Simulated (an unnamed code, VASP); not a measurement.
SiGe: VASP beside the unnamed code

```xyz
2
Lattice="3.9207 0.0000 0.0000 -1.9603 3.3954 0.0000 0.0000 0.0000 28.0000" Properties=species:S:1:pos:R:3 pbc="T T T"
Si    0.0000    2.2636   14.2940
Ge    1.9603    1.1318   13.7060
```

The cell was built by a generator and needn't be a form met in nature.

Alike in both runs: functional PBE; dispersion D3(BJ); k mesh 12 × 12 × 1; occupations gaussian, width 0.1 eV; no spin polarisation.

The unnamed code relaxed the structure, and its values are those at the end. VASP's run is a single point on that final structure, the one shown.

|  | VASP | unnamed code |
| --- | --- | --- |
| version | VASP 6.6.1 | unnamed code |
| potentials or method | VASP PAW PBE potentials, release 64 (Si, Ge_d) | scalar-relativistic, plane waves, PAW |
| plane-wave cutoff (eV) | 520 | 420 |
| valence electrons in the cell | 18 | 18 |

```tsv
	VASP	unnamed code	unnamed code less VASP
gap on the k mesh at the Fermi level (eV)	0.01	0.01	+0.002
least direct gap on the mesh (eV)	0.01	0.01	+0.002
rms of the force components (eV/Å)	0.004	0.000	-0.0034
```

Expect the measured gap to be larger: semilocal functionals such as PBE lack the derivative discontinuity.

Run times:

- unnamed code: 74 s of wall time on 1 thread of an Arm Neoverse V1, started by `dft run input.yaml --threads 1 --pin off --max-ram 3072MiB --backend cpu --events-out ev --progress --plain --runs-dir out`.

Each run was timed once on a host shared with other jobs, which can slow it. The unnamed code's time covers its whole relaxation, of 7 steps. The unnamed code was a development build. These times show the scale of the cost.
